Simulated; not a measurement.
The calculation used DFT PBE, scalar-relativistic, plane waves, PAW. All cells share a 420 eV cutoff and Γ-centred k meshes spaced at most about 0.3 Å⁻¹ (about 0.25 or finer for metals, 2π included). No spin polarisation.

Each guess is relaxed in cell and atoms at zero pressure, on a coarse mesh first where it starts far from rest and then on a converged one. The steps can't lower the symmetry of the start, but it can rise. Energies are static (0 K, no zero-point motion).

Two unrelaxed guesses for GeSb4Se:

A.

```yaml
crystal:
  lattice:
    - [6.28035, 0.00000, 0.00000]
    - [-3.14018, 5.43895, 0.00000]
    - [0.00000, 0.00000, 4.95408]
  atoms:
    - { symbol: Ge, position: [0.33333, 0.66667, 0.00000] }
    - { symbol: Sb, position: [0.66667, 0.33333, 0.00000] }
    - { symbol: Sb, position: [0.99856, 0.49928, 0.50000] }
    - { symbol: Sb, position: [0.50072, 0.49928, 0.50000] }
    - { symbol: Sb, position: [0.50072, 0.00144, 0.50000] }
    - { symbol: Se, position: [0.00000, 0.00000, 0.00000] }
```

B.

```yaml
crystal:
  lattice:
    - [4.29947, 0.00000, 0.00000]
    - [-2.14973, 3.72345, 0.00000]
    - [0.00000, 0.00000, 9.42876]
  atoms:
    - { symbol: Ge, position: [0.00000, 0.00000, 0.50000] }
    - { symbol: Sb, position: [0.33333, 0.66667, 0.75960] }
    - { symbol: Sb, position: [0.33333, 0.66667, 0.24040] }
    - { symbol: Sb, position: [0.66667, 0.33333, 0.75960] }
    - { symbol: Sb, position: [0.66667, 0.33333, 0.24040] }
    - { symbol: Se, position: [0.00000, 0.00000, 0.00000] }
```

Question: Do they relax into the same structure? If not, which is lower?

Answer: No. B ends lower, by 160 meV/atom. A: P-6m2 at 28.2 Å³/atom → P-6m2 at 28.2 Å³/atom; B: P6/mmm at 25.2 Å³/atom → P6/mmm at 25.5 Å³/atom. The shortest distance is 2.91 Å (Sb–Sb) in the end of A and 3.07 Å (Sb–Sb) in the end of B. The end of A holds Sb–Sb nets (shortest 2.91 Å); in the end of B the shortest Sb–Sb distance is 3.07 Å, near bonding range too. End of A. Conventional cell: a = 5.970 Å, c = 5.491 Å. Around Ge lie 6 Sb at 3.22 Å, 3 Sb at 3.45 Å and 3 Se at 3.45 Å; around Sb on a site of symmetry -6m2 lie 6 Sb at 3.26 Å, 3 Ge at 3.45 Å and 3 Se at 3.45 Å; Se has 3 Ge at 3.45 Å, 3 Sb at 3.45 Å and 12 Sb at 4.06 Å; 1 more site not described. End of B. Conventional cell: a = 5.361 Å, c = 6.154 Å. Around Ge lie 2 Se at 3.08 Å and 12 Sb at 3.46 Å; around Sb lie 5 Sb at 3.07–3.10 Å, 3 Ge at 3.46 Å and 3 Se at 3.46 Å; Se is surrounded by 2 Ge at 3.08 Å and 12 Sb at 3.46 Å.

Ends held by symmetry can be saddle points. Even the lowest of the cells shown lies +0.24 eV/atom against the elements. Spin–orbit coupling, which can matter for Sb, is left out. Some types were kept out of the candidates beforehand, so the set may lack a known form.
